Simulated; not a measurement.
Computed with DFT PBE, scalar-relativistic, plane waves, PAW. Settings: cutoff 420 eV, Γ-centred meshes spaced at most about 0.3 Å⁻¹, and about 0.25 Å⁻¹ or finer for metals (2π included), Gaussian smearing. No spin polarisation.

Temperature and zero-point effects are left out.

Two forms of SnGe2 were relaxed alike.

A.

```cif
data_structure
_symmetry_space_group_name_H-M 'P-3m1'
_symmetry_Int_Tables_number 164
_cell_length_a 4.2921
_cell_length_b 4.2921
_cell_length_c 10.5327
_cell_angle_alpha 90.000
_cell_angle_beta 90.000
_cell_angle_gamma 120.000
_cell_volume 168.04
loop_
_atom_site_label
_atom_site_type_symbol
_atom_site_symmetry_multiplicity
_atom_site_Wyckoff_symbol
_atom_site_fract_x
_atom_site_fract_y
_atom_site_fract_z
_atom_site_occupancy
Sn1 Sn 2 c 0.00000 0.00000 0.86359 1
Ge1 Ge 2 d 0.33333 0.66667 0.53631 1
Ge2 Ge 2 d 0.66667 0.33333 0.22660 1
```

B.

```cif
data_structure
_symmetry_space_group_name_H-M 'P2_1/m'
_symmetry_Int_Tables_number 11
_cell_length_a 5.7111
_cell_length_b 3.1848
_cell_length_c 7.5812
_cell_angle_alpha 90.000
_cell_angle_beta 102.575
_cell_angle_gamma 90.000
_cell_volume 134.58
loop_
_atom_site_label
_atom_site_type_symbol
_atom_site_symmetry_multiplicity
_atom_site_Wyckoff_symbol
_atom_site_fract_x
_atom_site_fract_y
_atom_site_fract_z
_atom_site_occupancy
Sn1 Sn 2 e 0.30912 0.25000 0.09638 1
Ge1 Ge 2 e 0.32808 0.75000 0.56563 1
Ge2 Ge 2 e 0.03151 0.25000 0.72371 1
```

Task: Which form is favoured at zero pressure, and by what margin per atom?

Result: A is lower, by 153 meV/atom. A has Sn and Ge ordered on diamond sites, space group P-3m1 (No. 164), 28.0 Å³/atom and no gap on its mesh; B has space group P2_1/m (No. 11), 22.4 Å³/atom and no gap. Counting Ge atoms around Sn (those within 1.25 times the shortest such distance or 1.15 times the sum of covalent radii, 1.27 where that leaves under three), A has Sn 3 and B has Sn 4. The lower one is the more open, so pressure narrows the difference. Even the lower one lies +0.04 eV/atom against the reference forms of the elements (uncorrected), so neither is stable at this level. In A, around Sn lie 3 Ge at 2.65 Å and 1 Sn at 2.87 Å; Ge on its first site has 4 Ge at 2.50–2.59 Å; Ge on its second site is surrounded by 1 Ge at 2.50 Å and 3 Sn at 2.65 Å. In B, around Sn lie 4 Ge at 2.92–3.06 Å and 4 Sn at 3.18–3.29 Å; Ge on its first site is surrounded by 5 Ge at 2.66–2.87 Å, 1 Sn at 2.92 Å and 2 Ge at 3.18 Å; around Ge on its second site lie 3 Ge at 2.66–2.78 Å, 3 Sn at 2.92–3.06 Å and 2 Ge at 3.18 Å. Origin: A, invented; B, invented, then shaken at random and relaxed again.

The zero gap of P-3m1 may come from the functional, which often closes small gaps. Cells relaxed within their symmetry can be saddle points.
